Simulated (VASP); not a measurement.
# Ti (R-3m) in VASP: further runs

The runs below take Ti through single point, relaxation of cell and atoms, with r2SCAN.

Program: VASP 6.6.1. These are calculated values, not measurements. Logs are shortened: lines on timing, memory, paths and dates and some standing lists are left out, and cuts for length are marked.

**1. The structure**

It takes space group Fm-3m (No. 225, cubic). Conventional cell: a = 4.112 Å, b = 4.112 Å, c = 4.112 Å, α = 90.00°, β = 90.00°, γ = 90.00°. Ti (site symmetry m-3m) is surrounded by 12 Ti at 2.91 Å.

The cell was built by a generator and needn't be a form met in nature.

**2. Single point, r2SCAN**

Input file POSCAR:

```
Ti
1.0
    1.4534324445      0.8391396131      2.3749241931
   -1.4534324445      0.8391396131      2.3749241931
    0.0000000000     -1.6782792261      2.3749241931
Ti
1
Direct
    0.0000000000      0.0000000000      0.0000000000
```

Input file INCAR.step1:

```
PREC = Accurate
ENCUT = 520
ISMEAR = 0
SIGMA = 0.1
LREAL = False
LASPH = True
NELM = 100
NBANDS = 12
GGA = PE
ALGO = Normal
EDIFF = 1E-4
LWAVE = True
LCHARG = False
```

Input file INCAR.step2:

```
PREC = Accurate
ENCUT = 520
EDIFF = 1E-6
ISMEAR = 0
SIGMA = 0.1
LREAL = False
LASPH = True
NELM = 100
ALGO = Normal
ISIF = 2
LWAVE = False
LCHARG = False
METAGGA = R2SCAN
LMIXTAU = True
NBANDS = 12
ISTART = 1
```

Input file KPOINTS:

```
Automatic mesh
0
Gamma
  9 9 9
```

Potentials or basis: VASP PAW PBE potentials, release 64 (Ti_sv).

On the command line:

```bash
cat potpaw_PBE.64/Ti_sv/POTCAR > POTCAR
cp INCAR.step1 INCAR
mpirun -np 1 vasp_std > vasp.out
cp INCAR.step2 INCAR
mpirun -np 1 vasp_std > vasp.out
```

OUTCAR:

```text
PREC = Accurate
   ENCUT = 520
   EDIFF = 1E-6
   ISMEAR = 0
   LREAL = False
   LASPH = True
   NELM = 100
   ISIF = 2
   METAGGA = R2SCAN
   ISTART = 1

 ion  position               nearest neighbor table
   1  0.000  0.000  0.000-

  LATTYP: Found a trigonal (rhomboedric) cell.
 ALAT       =     2.9080725720
 COS(alpha) =     0.5004152002

  Lattice vectors:

 A1 = (   1.4534324445,   0.8391396131,   2.3749241931)
 A2 = (  -1.4534324445,   0.8391396131,   2.3749241931)
 A3 = (   0.0000000000,  -1.6782792261,   2.3749241931)

Analysis of symmetry for initial positions (statically):
=====================================================================
 Subroutine PRICEL returns:
 Original cell was already a primitive cell.

 Routine SETGRP: Setting up the symmetry group for a
 trigonal (rhombohedral) supercell.

 Subroutine GETGRP returns: Found 12 space group operations
 (whereof 12 operations were pure point group operations)
 out of a pool of 12 trial point group operations.

The static configuration has the point symmetry D_3d.

Analysis of symmetry for dynamics (positions and initial velocities):
=====================================================================
 Subroutine PRICEL returns:
 Original cell was already a primitive cell.

 Routine SETGRP: Setting up the symmetry group for a
 trigonal (rhombohedral) supercell.

 Subroutine GETGRP returns: Found 12 space group operations
 (whereof 12 operations were pure point group operations)
 out of a pool of 12 trial point group operations.

The dynamic configuration has the point symmetry D_3d.

 Subroutine INISYM returns: Found 12 space group operations
 (whereof 12 operations are pure point group operations),
 and found     1 'primitive' translations

----------------------------------------------------------------------------------------

                                     Primitive cell

  volume of cell :      17.3792

  direct lattice vectors                    reciprocal lattice vectors
     1.453432444  0.839139613  2.374924193     0.344013237  0.198616135  0.140355357
    -1.453432444  0.839139613  2.374924193    -0.344013237  0.198616135  0.140355357
     0.000000000 -1.678279226  2.374924193     0.000000000 -0.397232270  0.140355357

  length of vectors
     2.908072572  2.908072572  2.908072572     0.421299303  0.421299303  0.421299303

  position of ions in fractional coordinates (direct lattice)
     0.000000000  0.000000000  0.000000000

  ion indices of the primitive-cell ions
   primitive index   ion index
                 1           1

[... 81 lines left out ...]
   PSTRESS=    0.0 pullay stress
   NELECT =      12.0000    total number of electrons
   NUPDOWN=      -1.0000    fix difference up-down
   EMIN   =  10.00;   EMAX   =-10.00  energy-range for DOS
   EFERMI =   0.00;   METHOD = LEGACY
   ISMEAR =     0;   SIGMA  =   0.10  broadening in eV -4-tet -1-fermi 0-gaus
   EFERMI_NEDOS =   21; number of points for ismear=-14 and -15
   IALGO  =     38    algorithm
   IMIX   =      4    mixing-type and parameters
     AMIX     =   0.40;   BMIX     =  1.00
     AMIX_MAG =   1.60;   BMIX_MAG =  1.00
  volume/ion in A,a.u.               =      17.38       117.28
  Fermi-wavevector in a.u.,A,eV,Ry     =   1.446967  2.734371 28.486692  2.093713
  Thomas-Fermi vector in A             =   2.564975
   LORBIT       =      0    0 simple, 1 ext, 2 COOP (PROOUT), +10 PAW based schemes
   METAGGA = R2SCAN    functional components
   LHFCALC =     F    Hartree Fock is set to
   AEXX    =    0.0000 exact exchange contribution
   IVDW    =     0    specifies the selected vdW correction
   LEPSILON=     F    determine dielectric tensor
   LRPA    =     F    only Hartree local field effects (RPA)
 non-spin polarized calculation
 Gauss-broadening in eV      SIGMA  =   0.10
  energy-cutoff  :      520.00
  volume of cell :       17.38
 maximum number of plane-waves:       489
 NGX is ok and might be reduce to    24
   NGX = 11   NGY = 11   NGZ = 11

 number of electron      12.0000002 magnetization

 Free energy of the ion-electron system (eV)
  ---------------------------------------------------
  ext. energy  EPLUGINS =         0.00000000
  ---------------------------------------------------
  free energy    TOTEN  =       -12.88453317 eV

  energy without entropy =      -12.87625098  energy(sigma->0) =      -12.88039208

 E-fermi :   8.2050     XC(G=0): -12.4114

 val. band max:        8.1937381025   @ k =  -0.3333   0.3333   0.2222
 cond. band min:       8.2874092953   @ k =  -0.4444   0.2222   0.2222
 fundamental gap:      0.0936711928
 Fermi energy:         8.2049840869

 k-point     1 :       0.0000    0.0000    0.0000
  band No.  band energies     occupation
      1     -50.8422      2.00000
      2     -25.6456      2.00000
      3     -25.6448      2.00000
      4     -25.6448      2.00000
      5       1.7548      2.00000
      6       9.2095      0.00000
      7       9.2159      0.00000
      8       9.2159      0.00000
      9      11.0123      0.00000
     10      11.0123      0.00000
     11      24.0027      0.00000
     12      28.8747      0.00000
[... 331 lines left out ...]
 k-point    24 :       0.4444    0.4444    0.0000
  band No.  band energies     occupation
      1     -50.6779      2.00000
      2     -26.2749      2.00000
      3     -25.8800      2.00000
      4     -25.8791      2.00000
      5       5.5724      2.00000
      6       6.5123      2.00000
      7      10.6945      0.00000
      8      12.0603      0.00000
      9      12.1173      0.00000
     10      12.1176      0.00000
     11      19.7330      0.00000
     12      20.8421      0.00000

 [... further k-points ...]

------------------------ aborting loop because EDIFF is reached ----------------------------------------

  FORCE on cell =-STRESS in cart. coord.  units (eV):
  Direction    XX          YY          ZZ          XY          YZ          ZX
  --------------------------------------------------------------------------------------
  -------------------------------------------------------------------------------------
  Total        0.0503769      0.0503769      0.0421966      0.0000000      0.0000000      0.0000000
  in kB        4.6442067      4.6442067      3.8900717      0.0000000      0.0000000      0.0000000
  external PRESSURE =       4.3928283 kB  Pullay stress =       0.0000000 kB

 VOLUME and BASIS-vectors are now :
 -----------------------------------------------------------------------------
  energy-cutoff  :      520.00
  volume of cell :       17.38
      direct lattice vectors                 reciprocal lattice vectors
     1.453432444  0.839139613  2.374924193     0.344013237  0.198616135  0.140355357
    -1.453432444  0.839139613  2.374924193    -0.344013237  0.198616135  0.140355357
     0.000000000 -1.678279226  2.374924193     0.000000000 -0.397232270  0.140355357

 POSITION                                       TOTAL-FORCE (eV/Angst)
 -----------------------------------------------------------------------------------
      0.00000      0.00000      0.00000         0.000000     -0.000000     -0.000000
 -----------------------------------------------------------------------------------
    total drift:                                0.000000     -0.000000      0.000000

  FREE ENERGIE OF THE ION-ELECTRON SYSTEM (eV)
  ---------------------------------------------------
  free  energy   TOTEN  =       -12.8845331671 eV

  energy  without entropy=      -12.8762509841  energy(sigma->0) =      -12.88039208
```

Run time: 39 s. Hardware: 1 thread of Intel Xeon Platinum 8488C (Sapphire Rapids), shared host; peak memory 0.14 GiB.

Results:

```
Free energy            : -12.8845 eV
Pressure               : 0.4 GPa
Band gap on the k mesh : none (metal or under the smearing width)
```

Stress tensor (GPa, compression positive):
```
0.46 0.00 0.00
0.00 0.46 0.00
0.00 0.00 0.39
```

Levels at points of the mesh, in eV from the Fermi level:
```tsv
k point	band 3	band 4	band 5	band 6	band 7	band 8	band 9	band 10
(0.00, 0.00, 0.00)	-33.85	-33.85	-6.45	1.00	1.01	1.01	2.81	2.81
```

Caveat: the PAW data sets were made with another functional, which shifts forces and pressure a little.

**3. Relaxation of cell and atoms, r2SCAN**

This run uses another cell than the first one, of 16.38 Å³/atom, 0.942 times its volume.

Input file POSCAR:

```
Ti
1.0
    1.5411757711      0.8897982463      1.9901651829
   -1.5411757711      0.8897982463      1.9901651829
    0.0000000000     -1.7795964925      1.9901651829
Ti
1
Direct
    0.0000000000      0.0000000000      0.0000000000
```

Input file INCAR.step1:

```
PREC = Accurate
ENCUT = 600
ISMEAR = 0
SIGMA = 0.1
LREAL = F
LASPH = T
NELM = 100
GGA = PE
ALGO = Normal
EDIFF = 1E-4
LWAVE = T
LCHARG = F
```

Input file INCAR.step2:

```
PREC = Accurate
ENCUT = 600
EDIFF = 1E-6
ISMEAR = 0
SIGMA = 0.1
LREAL = F
LASPH = T
NELM = 100
ALGO = Normal
ISIF = 3
LWAVE = F
LCHARG = F
METAGGA = R2SCAN
LMIXTAU = T
IBRION = 2
NSW = 90
EDIFFG = -0.04
ISTART = 1
```

Input file KPOINTS:

```
regular mesh
0
Gamma
  9 9 9
```

Potentials or basis: VASP PAW PBE potentials, release 64 (Ti_sv).

On the command line:

```bash
cat potpaw_PBE.64/Ti_sv/POTCAR > POTCAR
cp INCAR.step1 INCAR
mpirun -np 1 vasp_std > vasp.out
cp INCAR.step2 INCAR
mpirun -np 1 vasp_std > vasp.out
```

OUTCAR:

```text
PREC = Accurate
   ENCUT = 600
   EDIFF = 1E-6
   ISMEAR = 0
   LREAL = F
   LASPH = T
   NELM = 100
   ISIF = 3
   METAGGA = R2SCAN
   IBRION = 2
   NSW = 90
   EDIFFG = -0.04
   ISTART = 1

 ion  position               nearest neighbor table
   1  0.000  0.000  0.000-

  LATTYP: Found a trigonal (rhomboedric) cell.
 ALAT       =     2.6697792290
 COS(alpha) =     0.3335253404

  Lattice vectors:

 A1 = (   1.5411757711,   0.8897982463,   1.9901651829)
 A2 = (  -1.5411757711,   0.8897982463,   1.9901651829)
 A3 = (   0.0000000000,  -1.7795964925,   1.9901651829)

Analysis of symmetry for initial positions (statically):
=====================================================================
 Subroutine PRICEL returns:
 Original cell was already a primitive cell.

 Routine SETGRP: Setting up the symmetry group for a
 trigonal (rhombohedral) supercell.

 Subroutine GETGRP returns: Found 12 space group operations
 (whereof 12 operations were pure point group operations)
 out of a pool of 12 trial point group operations.

The static configuration has the point symmetry D_3d.

[... 170 lines left out ...]
  in kB       -0.5237351     -0.5237351    226.9340951     -0.0000000      0.0000000      0.0000000
  external PRESSURE =      75.2955417 kB  Pullay stress =       0.0000000 kB
[... 197 lines left out ...]
--------------------------------------- Ionic step        7  -------------------------------------------

 number of electron      12.0000002 magnetization

 Free energy of the ion-electron system (eV)
  ---------------------------------------------------
  ext. energy  EPLUGINS =         0.00000000
  ---------------------------------------------------
  free energy    TOTEN  =       -12.88303376 eV

  energy without entropy =      -12.87481291  energy(sigma->0) =      -12.87892333

 E-fermi :   8.1627     XC(G=0): -12.3913

 val. band max:        8.1546262098   @ k =  -0.3333   0.4444   0.3333
 cond. band min:       8.2461179872   @ k =  -0.3333   0.2222  -0.0000
 fundamental gap:      0.0914917774
 Fermi energy:         8.1626527154

 k-point     1 :       0.0000    0.0000    0.0000
  band No.  band energies     occupation
      1     -50.8916      2.00000
      2     -25.7005      2.00000
      3     -25.7005      2.00000
      4     -25.6977      2.00000
      5       1.7241      2.00000
      6       9.1593      0.00000
      7       9.1593      0.00000
      8       9.1875      0.00000
      9      10.9587      0.00000
     10      10.9587      0.00000
[... 287 lines left out ...]
 k-point    24 :       0.4444    0.4444   -0.0000
  band No.  band energies     occupation
      1     -50.7297      2.00000
      2     -26.3215      2.00000
      3     -25.9328      2.00000
      4     -25.9295      2.00000
      5       5.5444      2.00000
      6       6.4812      2.00000
      7      10.6355      0.00000
      8      12.0002      0.00000
      9      12.0566      0.00000
     10      12.0568      0.00000

 [... further k-points ...]

------------------------ aborting loop because EDIFF is reached ----------------------------------------

  FORCE on cell =-STRESS in cart. coord.  units (eV):
  Direction    XX          YY          ZZ          XY          YZ          ZX
  --------------------------------------------------------------------------------------
  -------------------------------------------------------------------------------------
  Total       -0.0055722     -0.0055722      0.0051776      0.0000000      0.0000000      0.0000000
  in kB       -0.5116932     -0.5116932      0.4754537      0.0000000      0.0000000      0.0000000
  external PRESSURE =      -0.1826442 kB  Pullay stress =       0.0000000 kB
[... 16 lines left out ...]
  FREE ENERGIE OF THE ION-ELECTRON SYSTEM (eV)
  ---------------------------------------------------
  free  energy   TOTEN  =       -12.8830337559 eV

  energy  without entropy=      -12.8748129119  energy(sigma->0) =      -12.87892333

 reached required accuracy - stopping structural energy minimisation
```

OUTCAR.step1:

```text
PREC = Accurate
   ENCUT = 600
   ISMEAR = 0
   LREAL = F
   LASPH = T
[... 530 lines left out ...]

 POSITION                                       TOTAL-FORCE (eV/Angst)
 -----------------------------------------------------------------------------------
      0.00000      0.00000      0.00000         0.000000     -0.000000      0.000000
 -----------------------------------------------------------------------------------
    total drift:                                0.000000     -0.000000      0.000000

  FREE ENERGIE OF THE ION-ELECTRON SYSTEM (eV)
  ---------------------------------------------------
  free  energy   TOTEN  =        -7.5457397094 eV

  energy  without entropy=       -7.5377859257  energy(sigma->0) =       -7.54176282
```

It took 3.6 min on 1 thread of Intel Xeon Platinum 8488C (Sapphire Rapids), shared host; peak memory 0.16 GiB.

Results:

```yaml
Free_energy: -12.8830 eV
Relaxed_volume: 17.45 Å³/atom
Relaxed_cell: a = 2.909 Å, b = 2.909 Å, c = 2.909 Å, α = 60.12°, β = 60.12°, γ = 60.12°
Space_group_after_relaxing_to_0.05_Å: Fm-3m (No. 225)
Energy_gained_by_relaxing: 264.8 meV/atom
Ionic_steps: 7
Pressure_after_relaxing: 0.0 GPa
Band_gap_on_the_k_mesh: none (metal or under the smearing width)
```

Stress tensor (GPa, compression positive):
```
-0.05  0.00  0.00
 0.00 -0.05  0.00
 0.00  0.00  0.05
```

Step by step:
| step | energy change (eV) | largest force (eV/Å) | pressure (GPa) | volume (Å³) |
| --- | --- | --- | --- | --- |
| 1 | 0.0000 | 0.0000 | 7.53 | 16.38 |
| 2 | -0.1798 | 0.0000 | -4.31 | 18.20 |
| 3 | -0.1909 | 0.0000 | -7.23 | 18.74 |
| 4 | -0.2553 | 0.0000 | -0.78 | 17.54 |
| 5 | -0.2613 | 0.0000 | -2.30 | 17.82 |
| 6 | -0.2636 | 0.0000 | 1.41 | 17.24 |
| 7 | -0.2648 | 0.0000 | -0.02 | 17.45 |

Final structure:
```
Ti
1.0
     1.45700    0.84120    2.37259
    -1.45700    0.84120    2.37259
     0.00000   -1.68240    2.37259
Ti
1
Direct
  0.00000 0.00000 0.00000
```

Levels at points of the mesh, in eV from the Fermi level:
| k point | band 4 | band 5 | band 6 | band 7 | band 8 | band 9 |
| --- | --- | --- | --- | --- | --- | --- |
| (0.00, 0.00, 0.00) | -33.86 | -6.44 | 1.00 | 1.00 | 1.02 | 2.80 |

Caveat: the PAW data sets were made with another functional, which shifts forces and pressure a little.

[end of part 1 of 2]
